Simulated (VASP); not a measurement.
# InSe: relaxation of the cell

InSe, P-6m2 (no. 187), 8 atoms in the cell. R2SCAN with rVV10; PAW potentials In_d, Se (PBE set).

What the run is for: cell; Relaxation passes: 2.

## Input

INCAR.step1:
```
SYSTEM = InSe
METAGGA  = R2SCAN         ! meta-GGA
LUSE_VDW = .True.       
IVDW_NL  = 2            
BPARAM   = 11.95        
CPARAM   = 0.0093       
ISMEAR   = 0              ! smearing method
SIGMA    = 0.03           ! smearing width, eV
LWAVE    = .False.        ! write WAVECAR
LCHARG   = .False.        ! write CHGCAR
NSW      = 80             ! ionic steps
PREC     = Accurate       ! precision mode
LASPH    = .True.         ! aspherical terms in the spheres
LREAL    = .False.        ! projectors in reciprocal space
ALGO     = Normal         ! electronic algorithm
EDIFF    = 1E-6           ! SCF threshold, eV
NELM     = 120            ! most SCF steps
GGA_COMPAT= .False.      
IBRION   = 2              ! ionic algorithm
ISIF     = 3              ! what is computed and relaxed
EDIFFG   = -0.005         ! ionic threshold
NELMIN   = 4            
ENCUT    = 500            ! plane-wave cutoff, eV
EFERMI   = MIDGAP       
LMIXTAU  = .True.       
KPAR     = 2            
POTIM    = 0.5            ! step
```

INCAR.step3, as INCAR.step1 but for:
```
- NSW = 80
- IBRION = 2
- ISIF = 3
- EDIFFG = -0.005
- NELMIN = 4
- POTIM = 0.5
+ ISIF = 2
```

KPOINTS:
```
Automatic mesh
0
Gamma
  5 5 1
  0 0 0
```

POSCAR.step1:
```
InSe
1.0
    4.0473293151      0.0000000000      0.0000000000
   -2.0236646576      3.5050900044      0.0000000000
    0.0000000000      0.0000000000     18.0520649100
In Se
4 4
Direct
    0.3333333333      0.6666666667      0.0773904900
    0.3333333333      0.6666666667      0.9226095100
    0.0000000000      0.0000000000      0.4226063200
    0.0000000000      0.0000000000      0.5773936800
    0.3333333333      0.6666666667      0.3529842800
    0.3333333333      0.6666666667      0.6470157200
    0.6666666667      0.3333333333      0.1469999300
    0.6666666667      0.3333333333      0.8530000700
```

Commands (each step's output is kept before the next begins):
```
cat potpaw_PBE.64/In_d/POTCAR potpaw_PBE.64/Se/POTCAR > POTCAR
cp INCAR.step1 INCAR
cp POSCAR.step1 POSCAR
mpirun -np 8 vasp_std > vasp.out
cp CONTCAR POSCAR
mpirun -np 8 vasp_std > vasp.out
cp CONTCAR POSCAR
cp INCAR.step3 INCAR
mpirun -np 8 vasp_std > vasp.out
```

## Result

- Volume (A^3): 236.056
- Pressure left (GPa): 0.01
- Ionic steps: 34
- SCF steps in all: 516

Ionic steps (each pass sets up its plane waves anew for its first cell):

| Pass | Step | Energy (eV) | Largest force (eV/A) | Volume (A^3/atom) | Pressure (GPa) | SCF steps |
|---|---|---|---|---|---|---|
| 1 | 1 | -150.60724 | 0.0747 | 32.0114 | -0.69 | 90 |
| 1 | 2 | -150.61683 | 0.2090 | 31.3783 | 0.22 | 18 |
| 1 | 3 | -150.61709 | 0.1888 | 31.4697 | 0.08 | 13 |
| 1 | 4 | -150.62315 | 0.1394 | 31.3468 | 0.05 | 14 |
| 1 | 5 | -150.62701 | 0.2852 | 31.0530 | -0.01 | 15 |
| 1 | 6 | -150.62747 | 0.2258 | 31.1263 | -0.00 | 10 |
| 1 | 7 | -150.63184 | 0.2019 | 31.0487 | 0.01 | 10 |
| 1 | 8 | -150.64140 | 0.1333 | 30.8168 | -0.00 | 17 |
| 1 | 9 | -150.64460 | 0.0396 | 30.3564 | 0.02 | 16 |
| 1 | 10 | -150.64591 | 0.0506 | 30.5146 | 0.01 | 14 |
| 2 | 25 | -150.69134 | 0.0075 | 29.5145 | -0.02 | 6 |
| 2 | 26 | -150.69134 | 0.0072 | 29.5126 | -0.02 | 4 |
| 2 | 27 | -150.69134 | 0.0055 | 29.5071 | -0.01 | 6 |
| 2 | 28 | -150.69134 | 0.0065 | 29.5090 | -0.02 | 4 |
| 2 | 29 | -150.69136 | 0.0054 | 29.5056 | -0.00 | 6 |
| 2 | 30 | -150.69136 | 0.0057 | 29.5042 | 0.00 | 4 |
| 2 | 31 | -150.69136 | 0.0099 | 29.5014 | 0.01 | 6 |
| 2 | 32 | -150.69136 | 0.0094 | 29.5036 | 0.01 | 5 |
| 2 | 33 | -150.69136 | 0.0066 | 29.5044 | 0.00 | 4 |
| 2 | 34 | -150.69138 | 0.0045 | 29.5070 | 0.01 | 6 |

The volume after each pass is 29.5015, 29.5070 A^3/atom.

VASP 6.6.1 took 3106 s on 8 cores (Intel Xeon Platinum 8488C (Sapphire Rapids)), a shared host.
